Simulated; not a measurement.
Theory: DFT PBE, scalar-relativistic, plane waves, PAW. Cutoff 420 eV, Γ-centred meshes of about 0.25 Å⁻¹ or finer for metals and 0.3 Å⁻¹ for insulators (2π included), Gaussian smearing. No spin polarisation.

Structures of Zr₂Ta₃O₂, relaxed with PBE:

A.

```
Zr Ta O
1.0
     3.07579    0.00000    0.00000
    -1.53790    2.66371    0.00000
     0.00000    0.00000   13.21120
Zr Ta O
2 3 2
Direct
  0.66667 0.33333 0.40345
  0.33333 0.66667 0.59655
  0.33333 0.66667 0.18366
  0.66667 0.33333 0.81634
  0.00000 0.00000 0.00000
  0.00000 0.00000 0.28939
  0.00000 0.00000 0.71061
```

B.

```
Zr Ta O
1.0
    -1.74165    1.74165    9.71241
     1.74165   -1.74165    9.71241
     1.74165    1.74165   -9.71241
Zr Ta O
2 3 2
Direct
  0.81355 0.81355 0.00000
  0.18645 0.18645 0.00000
  0.57310 0.57310 0.00000
  0.42690 0.42690 0.00000
  0.00000 0.00000 0.00000
  0.75000 0.25000 0.50000
  0.25000 0.75000 0.50000
```

C.

```
Zr Ta O
1.0
    -1.62746    1.62746    9.90682
     1.62746   -1.62746    9.90682
     1.62746    1.62746   -9.90682
Zr Ta O
2 3 2
Direct
  0.81953 0.81953 0.00000
  0.18047 0.18047 0.00000
  0.58128 0.58128 0.00000
  0.41872 0.41872 0.00000
  0.00000 0.00000 0.00000
  0.70016 0.70016 0.00000
  0.29984 0.29984 0.00000
```

With PBE the energies per atom relative to A are: B −133 meV, C −349 meV.

Question: Does r2SCAN, as single points on these cells at 500 eV, keep the order?

Answer: The order stays C < B < A.

```
cell   group  coarse PBE screen (meV/atom, to 10)  PBE, fine mesh (meV/atom)  r2SCAN at the PBE cell (meV/atom)  r2SCAN pressure (GPa)  gap PBE (eV)  gap r2SCAN (eV)
   A   P-3m1                                    0                          0                                  0                   -2.6          0.00             0.00
   B  I4/mmm                                 -130                       -133                               -130                   -2.0          0.00             0.00
   C  I4/mmm                                 -350                       -349                               -369                   -2.8          0.00             0.00
```

Energies count from A, gaps are read on the mesh, and pressure is positive in compression.

Spin–orbit coupling, which can matter for Ta, is left out. In P-3m1, I4/mmm at 16.8 Å³/atom, I4/mmm at 15.0 Å³/atom an odd number of electrons in the primitive cell allows no gap without spin; a larger cell or a magnetic state could open one. Trial moments fell under 0.15 μB along the way in P-3m1 and I4/mmm; another start might hold them. With atoms moved at random, C came back. A and B had no clear such test and can be saddle points.

Wall times with 7 atoms in the input, where recorded: PBE single point (6 runs), 18 to 85 s each; r2SCAN single point (3 runs), 37 s to 2 min each; PBE cell relaxation (3 runs), 2.3 to 8.5 min each. They ran on one thread of Intel Xeon at 2.7 GHz. Launch command: `dft run input.yaml --threads 1 --pin off --max-ram 2560MiB --backend cpu --events-out ev --progress --plain --runs-dir out`. The times give a sense of scale, and aren't a controlled comparison. The hosts were shared, so the times are rough. The program was a development build.
